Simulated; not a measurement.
rocksalt-structured YSe

Computed with an electronic-structure code (plane waves, PAW, 420 eV cutoff): PBE, scalar-relativistic, no spin polarisation, Γ-centred 10×10×10 mesh, 0.05 eV Gaussian smearing; PAW files: the program's generated set soft_2.

```yaml
crystal:
  lattice:
    - [0.00000, 2.88492, 2.88492]
    - [2.88492, 0.00000, 2.88492]
    - [2.88492, 2.88492, 0.00000]
  atoms:
    - { symbol: Y, position: [0.50000, 0.50000, 0.50000] }
    - { symbol: Se, position: [0.00000, 0.00000, 0.00000] }
```

The start was a prototype's sites filled with these elements; the Crystallography Open Database holds the compound in this structure.

The cell has space group Fm-3m (read at 0.01 Å). In it the stress is 0.00, 0.00, 0.00, 0.00, 0.00, 0.00 GPa and the largest force component 0.000 eV/Å. Each change below starts from this cell, without further relaxation. Stress is in GPa, positive in compression, in the order xx, yy, zz, yz, xz, xy; energies are counted from the cell above and are free energies with the smearing's entropy, which match forces and stress in a metal.

What happens when atom 2 (Se) is moved by 0.02 Å along x?

The energy changes by 1.2 meV per cell, and the force on it along the shift is -0.118 eV/Å (−F/u = 5.91 eV/Å²). Stress: 0.05, 0.00, 0.00, 0.00, 0.00, 0.00.
```tsv
atom	Fx (eV/Å)	Fy	Fz
Y1	0.118	0.000	0.000
Se2	-0.118	0.000	0.000
```
In a harmonic crystal the energy would rise by −½F·u = ½ × 5.91 × 0.02² eV = 1.2 meV, which matches.

One atom was moved along a Cartesian axis, and these forces appeared. Which atom, and about how far?
| atom | Fx (eV/Å) | Fy | Fz |
| --- | --- | --- | --- |
| Y1 | 0.000 | 1.307 | 0.000 |
| Se2 | 0.000 | -1.307 | 0.000 |

Atom 2 (Se) is moved by 0.20 Å along y; the energy changes by 125.7 meV per cell. Moving the other atom the opposite way is the same thing.

What stress follows from an engineering strain of -2 % in xy, atoms carried along?

-0.01, -0.01, 0.06, 0.00, 0.00, 0.22 GPa; the energy changes by 0.7 meV per cell.
The change of the stress over the strain gives a clamped-atom stiffness of about 10.8 GPa for this component.

A single strain component, atoms carried along, gave the stress 0.52, 4.21, 0.52, 0.00, 0.00, 0.00. Which component, and about how large?

An engineering strain of -2 % in yy; the energy changes by 12.0 meV per cell.

All atoms and the cell are disturbed at random:
```xyz
2
Lattice="-0.0175 2.8937 2.8980 2.8512 0.0164 2.8641 2.8616 2.8701 0.0061" Properties=species:S:1:pos:R:3 pbc="T T T"
Y     2.8781    2.9196    2.9350
Se   -0.0305   -0.0295   -0.0509
```
Give the energy change, the stress and the forces.

58.0 meV per cell; stress 1.84, 1.34, 1.87, -0.33, -0.14, -0.09 GPa.
```
atom  Fx (eV/Å)      Fy      Fz
  Y1     -0.395  -0.375  -0.638
 Se2      0.395   0.375   0.638
```

All atoms and the cell are disturbed at random:
```
CELL_PARAMETERS angstrom
-0.05265 2.90399 2.90972
2.81440 -0.04626 2.90333
2.82498 2.90818 -0.05685
ATOMIC_POSITIONS crystal
Y 0.51564 0.47291 0.50335
Se 0.98436 0.02709 0.99665
```
Give the energy change, the stress and the forces.

127.8 meV per cell; stress 4.04, -1.51, -2.57, 0.37, -0.03, 0.64 GPa.
```tsv
atom	Fx (eV/Å)	Fy	Fz
Y1	0.994	-0.558	0.304
Se2	-0.994	0.558	-0.304
```

The cell is a metal with an odd number of electrons, and spin polarisation wasn't tried. The relaxed cell is 4 % larger in volume than the cell of this structure in the Crystallography Open Database (23.19 Å³/atom, 1987).

Time and hardware: 7 timed runs behind this (PBE single point; inputs of 2 atoms) needed 3.3 to 26 s of wall time each (median 6.7 s), on 2 threads of Intel Xeon at 2.7 GHz. Launch command: `dft run input.yaml --threads 2 --pin off --max-ram 2662MiB --backend cpu --events-out ev --progress --plain --runs-dir out`. The hosts were shared, and the program was a development build.
